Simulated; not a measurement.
## AcN (zincblende structure)

Computed with an electronic-structure code (plane waves, PAW, 600 eV cutoff): PBEsol, scalar-relativistic, no spin polarisation, 10×10×10 k-mesh, Gaussian smearing of 0.05 eV. The datasets are the program's generated set soft_2.

```yaml
crystal:
  lattice:
    - [0.00000, 2.88420, 2.88420]
    - [2.88420, 0.00000, 2.88420]
    - [2.88420, 2.88420, 0.00000]
  atoms:
    - { symbol: Ac, position: [0.00000, 0.00000, 0.00000] }
    - { symbol: N, position: [0.25000, 0.25000, 0.25000] }
```

The start was a prototype's sites filled with these elements, not a measured cell.

The run above is the reference. The same cell was run again with other input settings; several of them aren't fit for production, so the rows show the settings' effect and aren't properties of the material.

```tsv
keys changed	outcome	ΔE (meV/atom)	P (GPa)	gap on the mesh (eV)	cell moment (μB)	largest force component (eV/Å)	SCF iterations	rough core-seconds	new warnings
none (reference)	converged	0.0	0.0	0.08	–	0.000	–	–	–
```

ΔE is the energy with the smearing extrapolated to zero. It is left out where the change alters the Hamiltonian or the spin treatment. The varied runs start from atomic densities (corrected by the program's trained start where that serves), with the default search for lower states unless a row changes it.

(1) What happens with these changes: hamiltonian.hubbard: {"sites": [{"species": "Ac", "l": "f", "u_eff": 4.0}], "double_counting": "fll"}; scf.occupations.width: 0.05 → null; scf.occupations.method: "gaussian" → "tetrahedron_uncorrected"; scf.algorithm: "density_mixing"?

(2) What happens with these changes: hamiltonian.dispersion: "d3bjatm"; hamiltonian.hubbard: {"sites": [{"species": "Ac", "l": "f", "u_eff": 4.0}], "double_counting": "fll"}?

Answers:

(1) outcome converged, P (GPa) 3.2, gap on the mesh (eV) 0.22, largest force component (eV/Å) 0.000, SCF iterations 8, rough core-seconds 11, new warnings band table not solved further.

(2) outcome converged, P (GPa) -2.3, gap on the mesh (eV) 0.22, largest force component (eV/Å) 0.000, SCF iterations 8, rough core-seconds 12.

The pair part of a dispersion correction pulls inward (a three-body part mostly pushes out), and in metals and ionic crystals with large ions it often overbinds.

1 further run (cut off, refused for memory, with changed atoms or starts, or in doubt) is left out.

Of the reference: Spin–orbit coupling, which matters for such heavy elements, is left out.
